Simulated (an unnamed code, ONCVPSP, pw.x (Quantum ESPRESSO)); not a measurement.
**Equation-of-state test of one ONCV potential (hafnium)**

- Element: hafnium (Hf)
- Generator: ONCVPSP 4.0.1.1 (patched build)
- Type: optimised norm-conserving Vanderbilt (ONCV)
- Functional: PBEsol
- Relativity: scalar-relativistic
- Frozen core: [Kr] 4d10 4f14
- Valence charge: 12
- Reference configuration: 5s2 5p6 5d2 6s2
- Partial waves: 5s+6s: rc 1.70 bohr, ncon 4, nbas 7, qcut 5.5 1/bohr, 2 projectors; 5p: rc 2.05 bohr, ncon 4, nbas 9, qcut 6.7 1/bohr, 2 projectors, debl 1 Ha; 5d: rc 2.80 bohr, ncon 4, nbas 8, qcut 5 1/bohr, 2 projectors, debl 2.5 Ha
- Local potential: polynomial inside 1.30 bohr (lpopt 5, dvloc0 5.5 Ha)
- Core correction: none

In the p channel the program set the typed energies aside and used -1.308, 0.250 Ha.

Atomic tests: cutoffs needed: 15 Ha and 39 Ha (the cutoffs (Ha) at which the residual kinetic energy of the hardest occupied pseudo-wave falls to 1 and 0.1 mHa per electron); ghost test: no bound ghost flagged; GHOST(+) flagged for s at 227.1 eV; configuration tests: 1 of 4 tests not solved or not reliable.

Crystal test: bcc Hf in pw.x 7.5, no spin, 13³ k-points, Fermi–Dirac smearing 0.01 Ry, cutoffs 90/360 Ry. The lattice is a test structure that the element need not adopt, and mesh and smearing are coarse.

pw.x input:

```
&control
  calculation='scf', prefix='x', pseudo_dir='./', outdir='./tmp', tstress=.true., disk_io='none'
/
&system
  ibrav=0, nat=1, ntyp=1, ecutwfc=90, ecutrho=360, nbnd=14,
  occupations='smearing', smearing='fd', degauss=0.01
/
&electrons
  conv_thr=1e-09, mixing_beta=0.4, electron_maxstep=70
/
ATOMIC_SPECIES
Hf 1.0 Hf.UPF
CELL_PARAMETERS angstrom
  -1.74816133 1.74816133 1.74816133
  1.74816133 -1.74816133 1.74816133
  1.74816133 1.74816133 -1.74816133
ATOMIC_POSITIONS crystal
Hf 0.0000 0.0000 0.0000
K_POINTS automatic
13 13 13 0 0 0
```

```bash
pw.x < Hf.scf.in > Hf.scf.out
```

How does the run end?

It converges; the pressure is -0.56 GPa against 0.10 GPa from all-electron LAPW. Atomic configuration tests: 1 of 4 tests not solved or not reliable. The log shows:

```
     using ibrav=0 with symmetry is DISCOURAGED, use correct ibrav instead
     lattice parameter (alat)  =       5.7219  a.u.
     unit-cell volume          =     144.2119 (a.u.)^3
     number of electrons       =        12.00
     number of Kohn-Sham states=           14
     kinetic-energy cutoff     =      90.0000  Ry
     charge density cutoff     =     360.0000  Ry
     scf convergence threshold =      1.0E-09
     Exchange-correlation= PBESOL
     number of k points=    84  Fermi-Dirac smearing, width (Ry)=  0.0100
     iteration #  1     ecut=    90.00 Ry     beta= 0.40
     total energy              =     -99.40813429 Ry
     estimated scf accuracy    <       0.01384925 Ry
     iteration #  2     ecut=    90.00 Ry     beta= 0.40
     total energy              =     -99.40776084 Ry
     estimated scf accuracy    <       0.00252616 Ry
     iteration #  3     ecut=    90.00 Ry     beta= 0.40
     total energy              =     -99.40810039 Ry
     estimated scf accuracy    <       0.00008225 Ry
     iteration #  4     ecut=    90.00 Ry     beta= 0.40
     total energy              =     -99.40810486 Ry
     estimated scf accuracy    <       0.00000167 Ry
     iteration #  5     ecut=    90.00 Ry     beta= 0.40
     total energy              =     -99.40810531 Ry
     estimated scf accuracy    <       0.00000048 Ry
     iteration #  6     ecut=    90.00 Ry     beta= 0.40
     the Fermi energy is    14.7891 ev
!    total energy              =     -99.40810539 Ry
     estimated scf accuracy    <          3.5E-10 Ry
     smearing contrib. (-TS)   =      -0.00833631 Ry
     The total energy is F=E-TS. E is the sum of the following terms:
     one-electron contribution =     -22.21231097 Ry
     hartree contribution      =      14.02274200 Ry
     xc contribution           =     -11.89397517 Ry
     ewald contribution        =     -79.31622494 Ry
     convergence has been achieved in   6 iterations
          total   stress  (Ry/bohr**3)                   (kbar)     P=       -5.63
     Message from routine punch:
     Nothing written, as per user request (disk_io='none')
```

One of the runs behind this, made with ONCVPSP, took 4 s (wall time) on one thread of Intel Xeon 6975P-C. Command: `oncvpsp.x < Hf.dat > Hf.out`. The machine was shared, so the time is rough.
